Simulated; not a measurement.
These are results of DFT PBE, scalar-relativistic, plane waves, PAW, not measurements. All cells share a 420 eV cutoff and Γ-centred k meshes spaced at most about 0.3 Å⁻¹ (about 0.25 or finer for metals, 2π included). Spin is collinear in cells that carry moments; the others ran without spin or lost their moments.

Each guess is relaxed in cell and atoms at zero pressure, on a coarse mesh first where it starts far from rest and then on a converged one. The steps can't lower the symmetry of the start, but it can rise. Energies are static (0 K, no zero-point motion).

Two unrelaxed guesses for ScSbS3:

A.

```cif
data_structure
_symmetry_space_group_name_H-M 'Pm-3m'
_symmetry_Int_Tables_number 221
_cell_length_a 4.5889
_cell_length_b 4.5889
_cell_length_c 4.5889
_cell_angle_alpha 90.000
_cell_angle_beta 90.000
_cell_angle_gamma 90.000
_cell_volume 96.64
loop_
_atom_site_label
_atom_site_type_symbol
_atom_site_symmetry_multiplicity
_atom_site_Wyckoff_symbol
_atom_site_fract_x
_atom_site_fract_y
_atom_site_fract_z
_atom_site_occupancy
Sc1 Sc 1 a 0.00000 0.00000 0.00000 1
Sb1 Sb 1 b 0.50000 0.50000 0.50000 1
S1 S 3 c 0.50000 0.50000 0.00000 1
```

B.

```cif
data_structure
_symmetry_space_group_name_H-M 'P4mm'
_symmetry_Int_Tables_number 99
_cell_length_a 4.4989
_cell_length_b 4.4989
_cell_length_c 4.9926
_cell_angle_alpha 90.000
_cell_angle_beta 90.000
_cell_angle_gamma 90.000
_cell_volume 101.05
loop_
_atom_site_label
_atom_site_type_symbol
_atom_site_symmetry_multiplicity
_atom_site_Wyckoff_symbol
_atom_site_fract_x
_atom_site_fract_y
_atom_site_fract_z
_atom_site_occupancy
Sc1 Sc 1 b 0.50000 0.50000 0.32788 1
Sb1 Sb 1 a 0.00000 0.00000 0.79487 1
S1 S 2 c 0.00000 0.50000 0.70218 1
S2 S 1 a 0.00000 0.00000 0.20916 1
```

**Question.** Do they relax into the same structure? If not, which is lower?

**Answer.** No. B ends lower, by 0.57 eV/atom. A: Pm-3m at 19.3 Å³/atom → Pm-3m (cubic perovskite type) at 24.7 Å³/atom; B: P4mm at 20.2 Å³/atom → P4mm at 27.9 Å³/atom. Counting S atoms around Sb and Sc (those within 1.25 times the shortest such distance or 1.15 times the sum of covalent radii, 1.27 where that leaves under three; a plus sign parts nearer from farther groups; the shortest distance is added where it exceeds 1.18 times the sum of covalent radii), the end of A has Sc 12 from 3.5 Å, Sb 6 and the end of B has Sc 4, Sb 1+4. End of A. Conventional cell: a = 4.983 Å. Sc has 12 S at 3.52 Å; around Sb lie 6 S at 2.49 Å; S is surrounded by 2 Sb at 2.49 Å, 4 Sc at 3.52 Å and 8 S at 3.52 Å. End of B. Conventional cell: a = 4.630 Å, c = 6.511 Å. Sc has 4 S at 2.56 Å; around Sb lie 1 S at 2.45 Å and 4 S at 2.69 Å; around S on a site of symmetry 2mm lie 2 Sc at 2.56 Å and 2 Sb at 2.69 Å; 1 more site not described.

Ends held by symmetry can be saddle points. Neither end is the lowest form computed: that has space group Cm (No. 8) and lies 0.35 eV/atom below the better end. Weakly bound directions are ill-defined at this level, which has no dispersion term (P4mm), and this can change margins and order among such cells. These runs have no spin–orbit coupling, which can matter for Sb. The magnetic state reached may not be the lowest. Some candidate types were left out of the draw beforehand, so a known form may be missing.
